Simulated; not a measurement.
All numbers below come from an electronic-structure code, DFT PBE, scalar-relativistic, plane waves, PAW. All cells share a 420 eV cutoff and Γ-centred k meshes spaced about 0.3 Å⁻¹ or finer (0.25 for metals, 2π included). These runs have no spin polarisation.

Temperature and zero-point effects are left out.

Two relaxed structures of ReAu2O4:

A.

```yaml
crystal:
  lattice:
    - [5.43700, 0.00000, 0.00000]
    - [0.00000, 5.43700, 0.00000]
    - [0.00000, 0.00000, 5.37669]
  atoms:
    - { symbol: Re, position: [0.50000, 0.50000, 0.00000] }
    - { symbol: Au, position: [0.50000, 0.50000, 0.50000] }
    - { symbol: Au, position: [0.00000, 0.00000, 0.00000] }
    - { symbol: O, position: [0.73617, 0.73617, 0.00000] }
    - { symbol: O, position: [0.26383, 0.26383, 0.00000] }
    - { symbol: O, position: [0.26383, 0.73617, 0.00000] }
    - { symbol: O, position: [0.73617, 0.26383, 0.00000] }
```

B.

```yaml
crystal:
  lattice:
    - [0.00000, 3.89717, 3.89717]
    - [3.89717, 0.00000, 3.89717]
    - [3.89717, 3.89717, 0.00000]
  atoms:
    - { symbol: Re, position: [0.25000, 0.25000, 0.25000] }
    - { symbol: Au, position: [0.50000, 0.50000, 0.50000] }
    - { symbol: Au, position: [0.75000, 0.75000, 0.75000] }
    - { symbol: O, position: [0.63710, 0.12097, 0.12097] }
    - { symbol: O, position: [0.12097, 0.63710, 0.12097] }
    - { symbol: O, position: [0.12097, 0.12097, 0.63710] }
    - { symbol: O, position: [0.12097, 0.12097, 0.12097] }
```

Question: Which would you expect to be lower, and how large is the difference?

Answer: A is lower, by 8 meV/atom. A has space group P4/mmm (No. 123), 22.7 Å³/atom and no gap on its mesh; B has space group F-43m (No. 216), 16.9 Å³/atom and no gap. Counting O atoms around Au and Re (those within 1.25 times the shortest such distance or 1.15 times the sum of covalent radii; the shortest distance is added where it is long for a bond; a slash parts the counts of unlike sites), A has Re 4, Au 4/8 from 3.2 Å and B has Re 4, Au 12 from 3.2 Å. The lower one is the more open, so pressure narrows the difference. Both come from trial cells of a structure search, whose lowest cell (I4/mmm, 15.3 Å³/atom) lies 228 meV/atom below the lower of the two.

The k mesh leaves some 4 meV/atom of noise in the energy of each metallic cell. Spin–orbit coupling, which can matter for Au and Re, is left out. In P4/mmm, F-43m an odd number of electrons in the primitive cell allows no gap without spin; a larger cell or a magnetic state could open one. Trial moments fell under 0.15 μB along the way in P4/mmm and F-43m; another start might hold them. Cells relaxed within their symmetry can be saddle points. Some candidate types were left out of the draw beforehand, so a known form may be missing.

Timing: 5 of the runs behind this (PBE cell relaxation; inputs of 7 atoms) took 58 s to 5.6 min of wall time each (median 3.2 min), on one thread of Intel Xeon at 2.5 GHz (Skylake/Cascade Lake). Launch command: `dft run input.yaml --threads 1 --pin off --max-ram 2560MiB --backend cpu --events-out ev --progress --plain --runs-dir out`. The hosts were shared with other jobs. The program was a development build.
